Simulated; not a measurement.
Level of theory: DFT PBE, scalar-relativistic, plane waves, PAW. Settings: cutoff 420 eV, Γ-centred meshes spaced at most about 0.3 Å⁻¹, and about 0.25 Å⁻¹ or finer for metals (2π included), Gaussian smearing. Spin is collinear in cells that carry moments; the others ran without spin or lost their moments.

These are static total energies at zero pressure.

Question: Order these relaxed structures of Sc4Te by energy, lowest first, with the energy over the lowest of them.
A.
(parallel moments up to 0.2 μB)
Space group Pm-3m (No. 221). a = 5.321 Å, b = 5.321 Å, c = 5.321 Å, α = 90.00°, β = 90.00°, γ = 90.00°
```tsv
atom	site	symmetry	x	y	z
Sc	3c	4/mm.m	0.5000	0.5000	0.0000
Sc	1a	m-3m	0.0000	0.0000	0.0000
Te	1b	m-3m	0.5000	0.5000	0.5000
```

B.
(no moments)
Space group Pm-3m (No. 221). a = 5.192 Å, b = 5.192 Å, c = 5.192 Å, α = 90.00°, β = 90.00°, γ = 90.00°
```
atom  site  symmetry       x       y       z
  Sc    3c    4/mm.m  0.0000  0.5000  0.5000
  Sc    1b      m-3m  0.5000  0.5000  0.5000
  Te    1a      m-3m  0.0000  0.0000  0.0000
```

C.
(parallel moments up to 0.6 μB)
Space group Im-3m (No. 229). a = 6.620 Å, b = 6.620 Å, c = 6.620 Å, α = 90.00°, β = 90.00°, γ = 90.00°
```json
{"atom": "Sc", "site": "8c", "symmetry": ".-3m", "x": "0.2500", "y": "0.2500", "z": "0.7500"}
{"atom": "Te", "site": "2a", "symmetry": "m-3m", "x": "0.0000", "y": "0.0000", "z": "0.0000"}
```

Answer: A (0 meV/atom), C (46 meV/atom), B (468 meV/atom). Counting Sc atoms around Te (those within 1.25 times the shortest such distance or 1.15 times the sum of covalent radii; a plus sign parts nearer from farther groups; the shortest distance is added where it is long for a bond): A has Te 6; C has Te 8; B has Te 12+8 from 3.7 Å. All come from invented guesses. Even the lowest of the cells shown lies +0.12 eV/atom against the elements.

Spin–orbit coupling, which can matter for Te, is left out. The magnetic state reached may not be the lowest. Cells relaxed within their symmetry can be saddle points. Some structure types and database cells were kept out of the candidates from the start, so a known form may be missing.
